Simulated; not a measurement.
Structure: AgF built on the CsCl prototype, at its r2SCAN minimum. The symmetry is Pm-3m (No. 221, cubic); a = 2.976 Å in the conventional setting, 13.17 Å³ an atom. Ag has 8 F at 2.58 Å; F has 8 Ag at 2.58 Å.

```xyz
2
Lattice="2.9756 0.0000 0.0000 0.0000 2.9756 0.0000 0.0000 0.0000 2.9756" Properties=species:S:1:pos:R:3 pbc="T T T"
Ag    0.0000    0.0000    0.0000
F     1.4878    1.4878    1.4878
```

4 runs of the program on this cell differ in the functional (and in the settings that go with it). Levels are in eV from each run's valence top; v1 is the last filled band, c1 the first empty one.

Run A, mean stress -7.4 GPa (compression positive):
```tsv
point	v5	v3	v1	c1	c2	c3
Γ	-2.68	-0.81	-0.81	-0.79	16.62	16.62
X	-2.65	-0.71	-0.24	5.07	5.55	15.75
M	-2.35	-1.37	-0.27	6.49	8.91	8.91
```

Run B, mean stress 0.0 GPa (compression positive):
```tsv
point	v5	v3	v1	c1	c2	c3
Γ	-2.72	-0.81	-0.81	0.04	17.70	17.70
X	-2.60	-0.72	-0.24	6.09	6.36	16.90
M	-2.28	-1.34	-0.29	7.41	10.01	10.01
```

Run C, mean stress +5.2 GPa (compression positive):
```tsv
point	v5	v3	v1	c1	c2	c3
Γ	-2.62	-0.81	-0.81	-0.56	16.86	16.86
X	-2.61	-0.71	-0.24	5.32	5.76	16.06
M	-2.30	-1.35	-0.29	6.75	9.17	9.17
```

Run D, mean stress +3.3 GPa (compression positive):
```tsv
point	v5	v3	v1	c1	c2	c3
Γ	-2.70	-0.97	-0.97	1.33	18.99	18.99
X	-2.79	-0.75	-0.25	7.29	7.95	18.05
M	-2.39	-1.53	-0.31	8.94	11.41	11.41
```

**Question.** Match the runs to LDA, PBE, r2SCAN, HSE06.

**Answer.** A is LDA, B is r2SCAN, C is PBE, D is HSE06. In order of the gap: LDA none (overlap 0.79), PBE none (overlap 0.56), r2SCAN 0.04, HSE06 1.33 eV. The stress vanishes for r2SCAN, which relaxed the cell.

The cell comes from a prototype generator: it can be a known phase or a hypothetical one. Spin polarisation is off.

The runs are scalar-relativistic, without spin-orbit coupling.

The program warns that its thresholds are loose for a hybrid's stress.

Where bands overlap, v1 and c1 are numbered by the electron count and aren't everywhere filled or empty.

Overlapping bands make a metal at that level, for which these meshes are coarse; small forces, stresses and energy differences are uncertain.

The meshes of the hybrids are coarse, so their gaps aren't converged to the digits shown.

Wall-clock times with 2 atoms in the input: LDA single point, 3.3 s; PBE band structure, 3.4 s; r2SCAN single point, 6.1 s; r2SCAN relaxation, 23 s; PBE relaxation, 44 s; HSE06 single point, 1.8 min. They ran on 2 threads (processor not recorded). This isn't a like-for-like benchmark. The program was a development build.
